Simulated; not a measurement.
## GaSb: changes ranked by their effect on the pressure

```
CELL_PARAMETERS angstrom
0.00000 3.10806 3.10806
3.10806 0.00000 3.10806
3.10806 3.10806 0.00000
ATOMIC_POSITIONS crystal
Ga 0.00000 0.00000 0.00000
Sb 0.25000 0.25000 0.25000
```

Atoms are numbered in the order listed.

The cell was built from the zincblende type and relaxed in the same program, and has space group F-43m; it needn't be a known or the stable phase.

These are results of DFT, PBE, all-electron LAPW, scalar-relativistic, not measurements.

Sampling and basis: a Γ-centred 9×9×9 k mesh, Fermi–Dirac smearing of 0.08 eV, basis error target 1 meV/atom, no spin polarisation.

Spin–orbit coupling is off unless a change turns it on.

In this reference run the pressure is 0.0 GPa (positive in compression). Each change below is made alone, on the same k mesh, with fractional coordinates held unless an atom is moved; x, y and z are the Cartesian axes.

Order the changes by the shift of the pressure, most negative first.
A. volume scaled by 0.97
B. volume scaled by 1.03
C. no relativity
D. functional lda
E. functional pbesol
F. functional r2scan

D (-3.7 GPa), E (-2.3 GPa), F (-1.9 GPa), B (-1.2 GPa), C (+0.3 GPa), A (+1.5 GPa).

Cost: 7 timed runs behind this (inputs of 2 atoms) took 20 to 30 s of wall time each (median 22 s), on one thread (processor not recorded). The program was a development build.
